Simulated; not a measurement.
# Bi2Au: reading a single point

```
Au Bi
1.0
    -0.01263   -0.03963    5.73014
     3.75654   -3.75821    2.88256
     3.73154    3.72058   -2.89892
Au Bi
2 4
Direct
  0.23516 0.04243 0.00274
  0.80541 0.99056 0.04421
  0.63426 0.50894 0.81930
  0.18314 0.16569 0.49892
  0.34184 0.51017 0.21169
  0.81216 0.82194 0.50301
```

Method: r2SCAN, no spin polarisation; PAW, plane waves to 500 eV, 4×4×4 (shifted by 0.5, 0, 0.5 steps) mesh, cold occupations (width 0.2186 eV), atoms fixed.

Task: Is it stable against the elements?

Result: 0.14 eV an atom against the elements' usual phases (free molecules for gases, crystals otherwise, with no correction for O₂ or N₂), so at this geometry it isn't bound against them. Relaxing would lower it.

Task: Which atom feels the largest force, and which way?

Result: The largest is on Au2: 0.81 eV/Å, components (-0.23, -0.08, -0.78). It makes 160° with the line to a nearest neighbour, Au1 at 2.76 Å, pointing away from it.

Task: What do density and ELF say about some of the short contacts?

Result: Au–Au at 2.76 Å: least valence density 0.37 e/Å³ and ELF 0.25 there. Au–Bi at 2.90 Å: least valence density 0.32 e/Å³ and ELF 0.31 there. Bi–Bi at 3.17 Å: least valence density 0.23 e/Å³ and ELF 0.40 there. Both are smooth PAW fields, read partly inside the augmentation spheres.

Task: What does the stress say?

Result: The pressure is 0.9 GPa (compression positive), so with the atoms held at these fractions the cell would first expand; the forces are large, so a full relaxation may end otherwise. The principal stresses 0.1, 0.5, 2.0 GPa differ, so its shape would change too.

Task: What happens at the Fermi level?

Result: It is a metal, with about 2.1 states/eV a cell as the mean within 0.25 eV of the Fermi level, mostly Bi p (76 %).

Origin: a known structure type with other elements, at an estimated volume, so it need not be a known compound. Caveats: the k mesh is coarse if the cell is a metal; wide smearing.

The run behind this (6 atoms in its input) took 80 s of wall time on one thread (processor not recorded). The program was a development build.
